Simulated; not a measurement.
**LuAs in the WC-type structure**

Level of theory: DFT, PBE, scalar-relativistic, no spin polarisation; plane waves to 420 eV with PAW datasets, 10×10×10 k-mesh, Gaussian smearing of 0.05 eV. The datasets are the program's generated set soft_2.

```cif
data_structure
_symmetry_space_group_name_H-M 'P-6m2'
_symmetry_Int_Tables_number 187
_cell_length_a 3.9357
_cell_length_b 3.9357
_cell_length_c 3.5853
_cell_angle_alpha 90.000
_cell_angle_beta 90.000
_cell_angle_gamma 120.000
_cell_volume 48.09
loop_
_atom_site_label
_atom_site_type_symbol
_atom_site_symmetry_multiplicity
_atom_site_Wyckoff_symbol
_atom_site_fract_x
_atom_site_fract_y
_atom_site_fract_z
_atom_site_occupancy
Lu1 Lu 1 a 0.00000 0.00000 0.00000 1
As1 As 1 f 0.66667 0.33333 0.50000 1
```

This is a trial structure: such lanthanide and actinide compounds mostly take the rock-salt structure.

The cell above was scaled in volume, and shape and atoms were relaxed at each volume within its symmetry. Energies are counted from the cell above.

The cell is relaxed to zero pressure at this level.

```csv
V (Å³/atom),ΔE (meV/atom),P (GPa)
22.72,18.3,4.6
23.09,9.4,3.2
23.57,2.3,1.5
24.05,0.0,0.0
24.53,2.1,-1.4
25.01,8.2,-2.7
25.73,24.1,-4.3
26.45,46.9,-5.8
```

Q: What do the points give for the equilibrium volume, the bulk modulus and its pressure derivative (third-order Birch–Murnaghan)?

A: V0 = 24.05 Å³/atom, B0 = 73 GPa, B0′ = 4.0.

B0·V0 = 73.3 GPa × 24.05 Å³ = 11.00 eV/atom sets the scale: near the minimum ΔE ≈ ½ B0 V0 x², with x = V/V0 − 1, and a pressure of 0.7 GPa squeezes the volume by about 1 %. At the ends of the curve: x = −5.5 % predicts 16.7 meV/atom and the run gives 18.3; x = +10.0 % predicts 54.9 meV/atom and the run gives 46.9. The curve is steeper than the parabola on the compressed side and flatter on the expanded side: the bulk modulus rises with pressure.

Scalar-relativistic only: spin–orbit splittings of the heavy atoms' levels are missing. The run is a metal.

Wall time of the runs with 2 atoms in the input, where recorded: PBE fixed-volume relaxation (7 runs), 20 to 26 s each; PBE single point, 25 s. They ran on 2 threads of Arm Neoverse V2. Launch command: `dft run input.yaml --threads 2 --pin off --max-ram 2662MiB --backend cpu --events-out ev --progress --plain --runs-dir out`. Each time covers all that its run computed. The hosts were shared with other jobs. The program was a development build.
